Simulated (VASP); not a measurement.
Runs of VASP 6.6.1 on MgSe. All rows change the cell; the cell of one of them follows. It takes space group I4/mmm (No. 139, tetragonal). The conventional cell has a = 3.870 Å, b = 3.870 Å, c = 5.275 Å, α = 90.00°, β = 90.00°, γ = 90.00°. Mg (site symmetry 4/mmm) has 6 Se at 2.64 to 2.74 Å as nearest neighbours. Se (site symmetry 4/mmm) is surrounded by 6 Mg at 2.64 to 2.74 Å. The cell was built by a generator and needn't be a form met in nature.

```tsv
level	cell	smearing	gap on the mesh (eV)	pressure (GPa)
r2SCAN	uniaxial_z strain -3.6%	gaussian 0.01 eV	2.33	2.5
r2SCAN	uniaxial_x strain -1.4%	gaussian 0.01 eV	2.39	0.6
PBE	uniaxial_x strain -1.4%	fermi-dirac 0.02 eV	(b)	2.1
PBE	uniaxial_z strain -3.6%	fermi-dirac 0.02 eV	(a)	3.9
```

Alike in all rows: task single point; potentials or basis VASP PAW PBE potentials, release 64 (Mg, Se); no spin polarisation; k mesh 8 × 8 × 8; cutoff (eV) 520.

Task: Fill in the values left out.

Result: (a) 1.68; (b) 1.74.

Caveats: the PAW data sets were made with another functional, which shifts forces and pressure a little (some runs).

A k mesh can miss the band edges, and the runs leave out spin-orbit coupling on Se.

Wall times with 2 atoms in the input: PBE single point (2 runs), 29 to 38 s each; r2SCAN single point (2 runs), 2.4 to 2.6 min each. They ran on one MPI rank of Intel Xeon Platinum 8375C (Ice Lake). Launch command: `mpirun -np 1 vasp_std > vasp.out`. The times give a sense of scale, and aren't a controlled comparison. The hosts were shared, so the times are rough.
